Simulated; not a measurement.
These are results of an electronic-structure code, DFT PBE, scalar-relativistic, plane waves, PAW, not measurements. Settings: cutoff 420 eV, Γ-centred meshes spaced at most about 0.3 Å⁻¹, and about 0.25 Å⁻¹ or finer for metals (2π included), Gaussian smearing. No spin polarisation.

All energies are static (0 K, no zero-point motion).

Two relaxed structures of Ga2GeO2:

A.

```
CELL_PARAMETERS angstrom
5.62631 0.00000 0.00000
0.00000 5.62631 0.00000
0.00000 0.00000 4.52873
ATOMIC_POSITIONS crystal
Ga 0.50000 0.23134 0.00000
Ga 0.50000 0.76867 0.00000
Ga 0.76867 0.50000 0.50000
Ga 0.23134 0.50000 0.50000
Ge 0.00000 0.00000 0.75000
Ge 0.00000 0.00000 0.25000
O 0.27002 0.50000 0.00000
O 0.72998 0.50000 0.00000
O 0.50000 0.27002 0.50000
O 0.50000 0.72998 0.50000
```

B.

```
CELL_PARAMETERS angstrom
3.81659 0.00000 0.00000
0.00000 3.81659 0.00000
0.00000 0.00000 5.77153
ATOMIC_POSITIONS crystal
Ga 0.50000 0.00000 0.15799
Ga 0.00000 0.50000 0.15799
Ge 0.50000 0.50000 0.69481
O 0.50000 0.00000 0.82745
O 0.00000 0.50000 0.82745
```

Question: Which form is favoured at zero pressure, and by what margin per atom?

Answer: A is lower, by 77 meV/atom. A has space group P4_2/mmc (No. 131), 14.3 Å³/atom and no gap on its mesh; B has space group P4mm (No. 99), 16.8 Å³/atom and no gap. Counting O atoms around Ga and Ge (those within 1.25 times the shortest such distance or 1.15 times the sum of covalent radii; a plus sign parts nearer from farther groups; the shortest distance is added where it is long for a bond), A has Ga 2+2, Ge 8 from 3.4 Å and B has Ga 1, Ge 4. A holds Ge–Ge chains (shortest 2.26 Å); in B the shortest Ge–Ge distance is 3.82 Å. Both come from invented guesses. The lowest form computed isn't among them: it has space group P-3m1 (No. 164), 15.0 Å³/atom and lies 290 meV/atom below the best shown.

Weakly bound directions are ill-defined at this level, which has no dispersion term (P4mm), and this can change margins and order among such cells. Cells relaxed within their symmetry can be saddle points. Some structure types and database cells were kept out of the candidates from the start, so a known form may be missing.
